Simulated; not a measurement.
## Ca started on a Zn site in zincblende ZnSe, 64 atoms, charge 0

All numbers come from an electronic-structure code (PAW, plane waves, no spin–orbit coupling) at the single k point (¼, ¼, ¼) without its symmetry partners. The atoms were relaxed with PBEsol in a fixed cell; other functionals are single points on those atoms unless said otherwise. The valence top and gap of the host come from its small cell on a dense mesh, with the band extrema sought between the mesh points, lined up by the mean potential, PBEsol gap 1.24 eV, HSE06 gap 2.50 eV.

Cell: a = 11.267 Å, b = 11.267 Å, c = 11.267 Å, α = 90.00°, β = 90.00°, γ = 90.00°.

Nearest atoms after relaxation, from the placed atom (for vacancies from the middle of the vacant sites): Se at 2.72 Å, Se at 2.72 Å, Se at 2.72 Å, Se at 2.73 Å.

Chemical potentials μ are those of reference phases of the elements at zero temperature by the same functional (the usual solids, diamond for C, grey Sn, and the molecules H2, N2, O2, F2, Cl2, Br2 and S8).

```csv
functional,E(defect) − E(host) − Σ nμ + q·E_VBM (eV),monopole (eV),alignment (eV),formation energy at E_F = VBM (eV),moment (μB),"wall time, shared host"
PBEsol,-1.47,0.00,0.00,-1.47,0 (no spin),4.1 s on NVIDIA GB200 (relaxation)
HSE06,-1.18,0.00,0.00,-1.18,0 (no spin),41 s on NVIDIA GB200
```

HSE06 one-electron levels near the gap (the ten most localised at most), from the host's valence top:

| level (eV) | spin | filling | atoms sharing it | element of the atom with most weight |
| --- | --- | --- | --- | --- |
| -0.11 | both | 2.00 | 47.6 | spread |
| -0.11 | both | 2.00 | 47.7 | spread |

All elements are taken at their own reference at once; growth conditions shift these energies, within the limits that competing phases set.

One k point and a cell of this size can leave errors of several tenths of an eV in such numbers.
